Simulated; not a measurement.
A plane-wave run on LiRuF₆

The input, for the program (plane waves, PAW):

```yaml
crystal:
  lattice:
    - [2.54534706, 4.40867094, 0.0]
    - [-2.54534706, 4.40867094, 0.0]
    - [-2.54534706, 1.46955328, 4.56821607]
  atoms:
    - { symbol: Li, position: [0.5, 0.0, 0.5] }
    - { symbol: Ru, position: [0.0, 0.0, 0.0] }
    - { symbol: F, position: [0.238, 0.1248, 0.7609] }
    - { symbol: F, position: [0.6372, 0.4771, 0.7609] }
    - { symbol: F, position: [0.8857, 0.8763, 0.7609] }
    - { symbol: F, position: [0.762, 0.8752, 0.2391] }
    - { symbol: F, position: [0.3628, 0.5229, 0.2391] }
    - { symbol: F, position: [0.1143, 0.1237, 0.2391] }
  symmetry: { tolerance: 0.0003 }
kpoints:
  mp_grid: { grid: [6, 6, 6], shift: [0, 0, 0] }
magnetization:
  spin_polarized: false
scf:
  occupations: { method: fermi_dirac, width: 0.0959 }
  lower_state_search: "off"
  max_iter: 200
hamiltonian:
  pseudopotentials: { kind: paw }
  xc: r2scan
basis:
  ecutwfc: 500
  fft_grid_basis: typed
output:
  forces: true
  stress: true
  eigenvalues: true
  bader: true
  populations: true
  elf: true
  write_potential: true
  volumetric_format: npy
  dos:
    e_range: [-12, 8]
    de: 0.05
    projected: { site_lists: { F: [F], Li: [Li], Ru: [Ru] } }
checkpoint:
  read: saved_state
```

The run starts from an earlier solution of this cell. 

Excerpt of what it printed:

```
SCF iter   1: F=-10954.3047 eV  Δρ=9.28e-4  dr2=6.29e-4  dr2_τ=1.49e-3
SCF iter   2: F=-10954.3050 eV  Δρ=5.26e-4  dr2=2.84e-4  dr2_τ=1.20e-5
SCF iter   3: F=-10954.3050 eV  Δρ=5.12e-4  dr2=2.15e-4  dr2_τ=7.35e-6
SCF iter   4: F=-10954.3051 eV  Δρ=3.78e-4  dr2=1.57e-4  dr2_τ=3.94e-6
SCF iter   5: F=-10954.3051 eV  Δρ=2.76e-4  dr2=1.03e-4  dr2_τ=1.51e-6
SCF iter   6: F=-10954.3052 eV  Δρ=9.77e-5  dr2=1.09e-5  dr2_τ=3.23e-7
SCF iter   7: F=-10954.3052 eV  Δρ=1.03e-5  dr2=6.39e-8  dr2_τ=1.99e-8
SCF iter   8: F=-10954.3052 eV  Δρ=2.29e-6  dr2=4.34e-9  dr2_τ=4.86e-10
Free energy (F): -10954.3052 eV
Harris-Foulkes:  -10954.3052 eV  (|F-HF|=1.64e-10)
Internal energy: -10953.9512 eV  (E = F + TS)
E sigma→0 (E₀):  -10954.1282 eV
Entropy (-TS):   -0.3539 eV (-44.240 meV/atom)
Fermi energy:    2.2133 eV
--- Per-component energies (eV) ---
  E_band       = -825.3601
  E_kinetic    = 1764.4496
  E_local      = -6652.9897  (includes V_loc(G=0)·N_el)
  E_nonlocal   = 744.3996
  E_hartree    = 2434.4691
  E_xc         = -662.2502
  E_vxc        = -967.6958  (∫ρ·V_xc dr)
  E_paw        = -4713.9728  (= ΣΔE_a)
  E_vpaw       = -653.1630  (= ΣTr[D̂ρ^β])
  E_aug_tail   = 0.0060  (compensation charges beyond the density's cutoff)
  E_vtau       = 70.6942  (kinetic-family band-sum trace: ∫τ·v_τ [+ j·A + Jᵃ·Aᵃ] dr)
  E_ewald      = -3867.5636
  E_core_change = -0.4993  (= ΣΔE_core)
  E_smearing   = -0.3539  (= −TS)
--- Forces (eV/Å), atoms counted from 1 ---
  atom   1  Li     0.0000     0.0000     0.0000
  atom   2  Ru     0.0000     0.0000     0.0000
  atom   3  F     -0.1350    -0.2829     0.2141
  atom   4  F      0.3125     0.0246     0.2141
  atom   5  F     -0.1775     0.2583     0.2141
  atom   6  F      0.1350     0.2829    -0.2141
  atom   7  F     -0.3125    -0.0246    -0.2141
  atom   8  F      0.1775    -0.2583    -0.2141
--- Stress (GPa, compression-positive) ---
       -3.5928       0.0000       0.0000
        0.0000      -3.5928       0.0000
        0.0000       0.0000      -3.8033
  P = ⅓ Tr σ = -3.6629 GPa (-36.629 kbar)
--- Löwdin populations: 8 sites ---
  site symbol       q [e]
     0     Li      2.2293
     1     Ru     14.0228
     2      F      7.4180
     3      F      7.4180
     4      F      7.4180
     5      F      7.4180
     6      F      7.4180
     7      F      7.4180
  spilling = 0.0039 (of n_electrons = 61.0000)
--- Bader charges: 8 sites ---
  site symbol  charge [e]  shift [e]
     0     Li      0.9323     0.0006
     1     Ru      2.4359     0.0072
     2      F     -0.5614     0.0013
     3      F     -0.5614     0.0013
     4      F     -0.5614     0.0013
     5      F     -0.5614     0.0013
     6      F     -0.5614     0.0013
     7      F     -0.5614     0.0013
```

Origin: a known structure type with other elements, at an estimated volume, so it need not be a known compound. Caveats: many states at the Fermi level without spin polarisation, so a magnetic state may lie lower.

Time and hardware: the run behind this (8 atoms in its input) took 70 s of wall time on one thread (processor not recorded). The program was a development build.
